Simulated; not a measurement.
Structure search for W3C

Computed with an electronic-structure code, DFT PBE, scalar-relativistic, plane waves, PAW. All cells share a 420 eV cutoff and Γ-centred k meshes spaced at most about 0.3 Å⁻¹ (about 0.25 or finer for metals, 2π included). No spin polarisation.

Formation energies are uncorrected and refer to the elements' standard structures at the same level.

These are static total energies at zero pressure. Larger cells and other orderings weren't all tried, so the list isn't exhaustive. These runs have no spin–orbit coupling, which can matter for W. The reference form of C is held partly by dispersion forces, which this level lacks.

Invented guesses were relaxed alike, and ends that match in structure were merged. ΔE counts from the first row. Coordination counts W atoms around C (those within 1.25 times the shortest such distance or 1.15 times the sum of covalent radii, 1.27 where that leaves under three; a plus sign parts nearer from farther groups). The ends were matched against large subsets of the Crystallography Open Database and the Materials Project, so a missing match doesn't prove that a structure is unreported.

| # | reached from | type and space group | atoms | Å³/atom | coordination | ΔE (meV/atom) | gap on mesh (eV) | in databases |
| --- | --- | --- | --- | --- | --- | --- | --- | --- |
| 1 | AlF3 type (R-3c) | R-3c (No. 167) | 8 | 13.6 | C 6 | 0 | 0.00 | no match |
| 2 | TmCd3 type (Cmcm) | Cmcm (No. 63) | 8 | 14.0 | C 6 | 405 | 0.00 | no match |
| 3 | random cell | anti-ReO3, Pm-3m (No. 221) | 4 | 17.3 | C 6 | 1095 | 0.00 | no match |
| 4 | TiAl3 (D0_22) type (I4/mmm) | TiAl3 (D0_22), I4/mmm (No. 139) | 4 | 14.0 | C 4+8 | 1225 | 0.00 | no match |
| 5 | Cu3Pd type (P4/mmm) | P4/mmm (No. 123) | 4 | 14.0 | C 8+4 | 1255 | 0.00 | no match |
| 6 | Li3N type (P6/mmm) | P6/mmm (No. 191) | 4 | 15.8 | C 2+6 | 1364 | 0.00 | no match |
| 7 | Mn3Rh type (Pm-3m) | Cu3Au (L1_2), Pm-3m (No. 221) | 4 | 14.0 | C 12 | 1413 | 0.00 | no match |
| 8 | random cell | BiF3 (D0_3), Fm-3m (No. 225) | 4 | 14.2 | C 8+6 | 1427 | 0.00 | no match |
| 9 | Sb3Au type (Im-3m) | Im-3m (No. 229) | 4 | 15.4 | C 6 | 1873 | 0.00 | no match |

The lowest: Space group R-3c (No. 167), trigonal, a = 5.145 Å, c = 14.231 Å. Around W lie 2 C at 2.11 Å and 12 W at 2.88–3.02 Å; around C lie 6 W at 2.11 Å. Its energy over the elements is +0.04 eV/atom. The separate elements lie lower, so it is unstable against them. An observed structure of this formula, if there is one, may be missing.

```
W C
1.0
     2.57244    1.48520    4.74357
    -2.57244    1.48520    4.74357
     0.00000   -2.97039    4.74357
W C
6 2
Direct
  0.57340 0.92660 0.25000
  0.25000 0.57340 0.92660
  0.92660 0.25000 0.57340
  0.42660 0.07340 0.75000
  0.75000 0.42660 0.07340
  0.07340 0.75000 0.42660
  0.00000 0.00000 0.00000
  0.50000 0.50000 0.50000
```

The second: Space group Cmcm (No. 63), orthorhombic, a = 5.556 Å, b = 14.467 Å, c = 2.778 Å. Around W on a site of symmetry m2m lie 2 C at 2.15 Å, 12 W at 2.78–3.11 Å and 2 C at 3.12 Å; around W on a site of symmetry m lie 2 C at 2.18 Å and 9 W at 2.63–2.96 Å; C is surrounded by 6 W at 2.15–2.18 Å. Counting W atoms around C, the first and the second both have C 6. Cells relaxed within their symmetry can be saddle points.

```
W C
1.0
     2.77824   -7.23346    0.00000
     2.77824    7.23346    0.00000
     0.00000    0.00000    2.77797
W C
6 2
Cartesian
  2.7782 3.7257 2.0835
  2.7782 -3.7257 0.6945
  1.3138 1.2497 2.0835
  4.2427 -1.2497 0.6945
  1.3138 -1.2497 0.6945
  4.2427 1.2497 2.0835
  2.7782 -2.0836 2.0835
  2.7782 2.0836 0.6945
```

Some types were kept out of the candidates beforehand, so the set may lack a known form.
